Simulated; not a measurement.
# HCl: an axial (c/a) deformation path

One table from this session's results is given with a row withheld; the runs are named, their logs left out.

Program: an electronic-structure code. Level of theory: DFT PBE+D3(BJ), scalar-relativistic, plane waves, PAW. These are calculated values, not measurements.

2 further runs of the same task are left out: 2 set aside as unsound or not needed.

### The structure to begin with

The structure is orthorhombic, space group Cmc2_1 (No. 36). The conventional cell has a = 6.079 Å, b = 5.002 Å, c = 5.094 Å, α = 90.00°, β = 90.00°, γ = 90.00°. H (site symmetry m) is surrounded by 1 Cl at 1.32 Å. Cl (site symmetry m) has 1 H at 1.32 Å as nearest neighbours.

As a file:

```cif
data_structure
_symmetry_space_group_name_H-M 'P 1'
_symmetry_Int_Tables_number 1
_cell_length_a 3.9362
_cell_length_b 3.9362
_cell_length_c 5.0936
_cell_angle_alpha 90.000
_cell_angle_beta 90.000
_cell_angle_gamma 78.889
_cell_volume 77.44
loop_
_atom_site_label
_atom_site_type_symbol
_atom_site_fract_x
_atom_site_fract_y
_atom_site_fract_z
_atom_site_occupancy
H1 H 0.94477 0.05523 0.82008 1
H2 H 0.05523 0.94477 0.32008 1
Cl1 Cl 0.76446 0.23554 0.00992 1
Cl2 Cl 0.23554 0.76446 0.50992 1
```

This cell was relaxed beforehand with the same method: volume 19.36 Å³/atom, gap on the mesh 5.89 eV.

The first run:

Input file input.yaml:

```yaml
crystal:
  lattice:
    - [3.0396597093, -2.5007760869, 0.0]
    - [3.0396597093, 2.5007760869, 0.0]
    - [0.0, 0.0, 5.0935605211]
  atoms:
    - { symbol: H, position: [0.9447675332, 0.0552324668, 0.8200848446] }
    - { symbol: H, position: [0.0552324668, 0.9447675332, 0.3200848446] }
    - { symbol: Cl, position: [0.7644591559, 0.2355408441, 0.0099151554] }
    - { symbol: Cl, position: [0.2355408441, 0.7644591559, 0.5099151554] }
basis:
  ecutwfc: 420
kpoints:
  mp_grid: { grid: [8, 8, 6] }
hamiltonian:
  xc: pbe
  dispersion: d3bj
scf:
  occupations: { method: gaussian, width: 0.05 }
output:
  forces: true
  stress: true
  eigenvalues: true
```

Steps of the session up to this table: The undisturbed cell; ρ = 0.850; ρ = 1.200; At ρ = 0.920; ρ = 1.100; At ρ = 0.960.

One table of the session follows, with a row left open; its other results are not shown here.

The scan, with free energies counted from the undisturbed cell:

```
    ρ  ΔE (meV/atom)  pressure (GPa)  gap on the mesh (eV)
0.850           16.1             2.3                  6.26
0.920            5.0             1.3                  6.12
0.960            1.3             0.6                  6.01
1.000            0.0             0.0                  5.89
1.100              ?               ?                     ?
1.200           38.0            -3.0                  5.11
```

Q: Estimate the row for ρ = 1.100 from the others.

Worked estimate for «ΔE (meV/atom)». A straight line through the neighbours (1.000, 0.0) and (1.200, 38.0) gives 0.0 + (38.0 − 0.0) × (1.100 − 1.000) / (1.200 − 1.000) = 19.0; a parabola fitted to 3 rows on both sides gives 9.7.

The run gave: ΔE (meV/atom): 9.2; pressure (GPa): -1.6; gap on the mesh (eV): 5.54. In «ΔE (meV/atom)» the line misses by +9.8 and the parabola by +0.5.

Wall times with 4 atoms in the input, where recorded: PBE+D3(BJ) single point (6 runs), 7.5 to 8.2 s each on one thread (processor not recorded); PBE+D3(BJ) cell relaxation, 31 s on one thread of Arm Neoverse V1. Launch command of the longest: `dft run input.yaml --threads 1 --pin off --max-ram 2560MiB --backend cpu --events-out ev --progress --plain --runs-dir out`. This isn't a like-for-like benchmark. Some hosts were shared, and the program was a development build.
